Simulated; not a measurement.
Polymorphs of NaHf3NbBi3

The calculation used DFT PBE, scalar-relativistic, plane waves, PAW. Settings: cutoff 420 eV, Γ-centred meshes spaced at most about 0.3 Å⁻¹, and about 0.25 Å⁻¹ or finer for metals (2π included), Gaussian smearing. Cells run with spin keep no moment; the others have no spin polarisation.

Formation energies are uncorrected and refer to the elements' standard structures at the same level.

All energies are static (0 K, no zero-point motion). Only the structures computed here compete, so a lower one can exist. Spin–orbit coupling, which can matter for Bi and Hf, is left out.

Invented guesses were relaxed alike, and ends that match in structure were merged. ΔE counts from the first row. Coordination counts all near atoms (those within 1.25 times the shortest distance at each site).

```
#  reached from  type and space group  atoms  Å³/atom                coordination  ΔE (meV/atom)  gap on mesh (eV)
1   random cell        R-3m (No. 166)      8     23.9  Na 12, Hf 12, Nb 12, Bi 12              0              0.00
2   random cell        R-3m (No. 166)      8     24.1  Na 12, Hf 12, Nb 12, Bi 12            192              0.00
3   random cell       Pm-3m (No. 221)      8     26.4      Na 6, Hf 6, Nb 6, Bi 6            264              0.00
```

The lowest: Space group R-3m (No. 166), trigonal, a = 6.765 Å, c = 14.442 Å. Around Na lie 6 Bi at 3.10 Å and 6 Hf at 3.38 Å; around Hf lie 2 Nb at 3.10 Å, 4 Bi at 3.10 Å, 4 Hf at 3.38 Å and 2 Na at 3.38 Å; around Nb lie 6 Hf at 3.10 Å and 6 Bi at 3.38 Å; Bi is surrounded by 2 Na at 3.10 Å, 4 Hf at 3.10 Å, 4 Bi at 3.38 Å and 2 Nb at 3.38 Å. Its energy over the elements is +0.17 eV/atom. It can't be a ground state, since the elements alone are lower. An observed structure of this formula, if there is one, may be missing.

```yaml
crystal:
  lattice:
    - [3.38265, 1.95297, 4.81392]
    - [-3.38265, 1.95297, 4.81392]
    - [0.00000, -3.90595, 4.81392]
  atoms:
    - { symbol: Na, position: [0.00000, 0.00000, 0.00000] }
    - { symbol: Hf, position: [0.50000, 0.50000, 0.00000] }
    - { symbol: Hf, position: [0.00000, 0.50000, 0.50000] }
    - { symbol: Hf, position: [0.50000, 0.00000, 0.50000] }
    - { symbol: Nb, position: [0.50000, 0.50000, 0.50000] }
    - { symbol: Bi, position: [0.00000, 0.00000, 0.50000] }
    - { symbol: Bi, position: [0.50000, 0.00000, 0.00000] }
    - { symbol: Bi, position: [0.00000, 0.50000, 0.00000] }
```

The second: Space group R-3m (No. 166), trigonal, a = 6.477 Å, c = 15.915 Å. Na is surrounded by 6 Bi at 3.24 Å and 6 Hf at 3.25 Å; Hf is surrounded by 2 Nb at 3.24 Å, 4 Hf at 3.24 Å, 4 Bi at 3.25 Å and 2 Na at 3.25 Å; Nb is surrounded by 6 Hf at 3.24 Å and 6 Bi at 3.25 Å; Bi is surrounded by 2 Na at 3.24 Å, 4 Bi at 3.24 Å, 4 Hf at 3.25 Å and 2 Nb at 3.25 Å. Counting all near atoms, the first and the second both have Na 12, Hf 12, Nb 12, Bi 12. Cells relaxed within their symmetry can be saddle points.

```
CELL_PARAMETERS angstrom
3.23849 1.86974 5.30496
-3.23849 1.86974 5.30496
0.00000 -3.73949 5.30496
ATOMIC_POSITIONS crystal
Na 0.50000 0.50000 0.50000
Hf 0.50000 0.50000 0.00000
Hf 0.00000 0.50000 0.50000
Hf 0.50000 0.00000 0.50000
Nb 0.00000 0.00000 0.00000
Bi 0.00000 0.00000 0.50000
Bi 0.50000 0.00000 0.00000
Bi 0.00000 0.50000 0.00000
```

Some structure types and database cells were kept out of the candidates from the start, so a known form may be missing.
